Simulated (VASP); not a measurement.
MgGe2N2, 5 atoms in the cell. The structure is tetragonal, space group P4/mmm (No. 123). Conventional cell: a = 4.486 Å, b = 4.486 Å, c = 4.245 Å, α = 90.00°, β = 90.00°, γ = 90.00°. Around Mg (site symmetry 4/mmm) lie 2 N at 2.12 Å and 4 Ge at 2.24 Å. Around Ge (site symmetry mmm) lie 2 Mg at 2.24 Å and 2 N at 2.24 Å. N (site symmetry 4/mmm) is surrounded by 4 Ge at 2.24 Å. N (site symmetry 4/mmm) has 2 Mg at 2.12 Å as nearest neighbours. The cell was built by a generator and needn't be a form met in nature.

```yaml
Program: VASP 6.6.1
Task: relaxation of cell and atoms
Functional: PBE
Potentials_or_basis: VASP PAW PBE potentials, release 64 (Mg, Ge_d, N)
Cutoff: 520 eV
k_mesh: 3 × 3 × 3
Occupations: gaussian, width 0.15 eV
Spin: no spin polarisation
Further_INCAR_settings: PREC = Normal; ALGO = Fast; EDIFF = 0.0001; IBRION = 2; EDIFFG = -0.08; NSW = 24; ISIF = 3
```

Potentials or basis: VASP PAW PBE potentials, release 64 (Mg, Ge_d, N).

Command:

```console
$ cat potpaw_PBE.64/Mg/POTCAR potpaw_PBE.64/Ge_d/POTCAR potpaw_PBE.64/N/POTCAR > POTCAR
$ mpirun -np 1 vasp_std > vasp.out
```

Hardware: 1 thread of Intel(R) Xeon(R) Platinum 8559C (Emerald Rapids) (shared host).

**Question.** How long does it take, and how much memory?

**Answer.** Run time: 49 s on 1 thread of Intel(R) Xeon(R) Platinum 8559C (Emerald Rapids) (shared host), peak memory 0.15 GiB. Counts: scf iterations 69, k points 6, ion steps 8.
